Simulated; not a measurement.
Computed with an electronic-structure code, DFT PBE, scalar-relativistic, plane waves, PAW. All cells share a 420 eV cutoff and Γ-centred k meshes spaced at most about 0.3 Å⁻¹ (about 0.25 or finer for metals, 2π included). No spin polarisation.

Each guess is relaxed in cell and atoms at zero pressure, on a coarse mesh first where it starts far from rest and then on a converged one. The steps can't lower the symmetry of the start, but it can rise. Energies are static (0 K, no zero-point motion).

Two unrelaxed guesses for Zr3MoS:

A. (collinear spin from parallel moments)

```
Zr Mo S
1.0
     4.59490    0.00000    0.00000
     0.00000    4.59490    0.00000
     0.00000    0.00000    4.59490
Zr Mo S
3 1 1
Direct
  0.50000 0.50000 0.00000
  0.00000 0.50000 0.50000
  0.50000 0.00000 0.50000
  0.00000 0.00000 0.00000
  0.50000 0.50000 0.50000
```

B. (collinear spin from parallel moments)

```
Zr Mo S
1.0
     4.21049    0.00000    0.00000
     0.00000    4.21049    0.00000
     0.00000    0.00000    6.05081
Zr Mo S
3 1 1
Cartesian
  0.0000 0.0000 4.2000
  0.0000 0.0000 1.8508
  2.1052 2.1052 0.0000
  2.1052 2.1052 3.0254
  0.0000 0.0000 0.0000
```

**Question.** Where do they end, and which end is lower?

**Answer.** B ends lower, by 0.50 eV/atom. A: Pm-3m at 19.4 Å³/atom → Pm-3m (antiperovskite type) at 21.6 Å³/atom; B: P4/mmm at 21.5 Å³/atom → P4/mmm at 20.2 Å³/atom. Counting Mo or Zr atoms around S (for each partner element, those within 1.25 times its shortest distance or 1.15 times the sum of covalent radii, where it is the nearest in units of that sum or under 1.3), the end of A and the end of B both have S 6. End of A. Conventional cell: a = 4.759 Å. Zr is surrounded by 2 S at 2.38 Å, 4 Mo at 3.37 Å and 8 Zr at 3.37 Å; Mo has 12 Zr at 3.37 Å; around S lie 6 Zr at 2.38 Å. End of B. Conventional cell: a = 3.522 Å, c = 8.126 Å. Zr on a site of symmetry 4mm is surrounded by 1 S at 2.55 Å, 4 Mo at 2.92 Å, 1 Zr at 3.03 Å and 8 Zr at 3.52–3.56 Å; Mo has 8 Zr at 2.92 Å; around S lie 6 Zr at 2.49–2.55 Å; 1 more site not described.

Cells without such a test can be saddle points. Shaken at random and relaxed again, the end of B falls into a cell with space group P4mm (No. 99), 16 meV/atom lower and the lowest form computed, so it is a saddle point or a shallow minimum. Some structure types and database cells were kept out of the candidates from the start, so a known form may be missing.
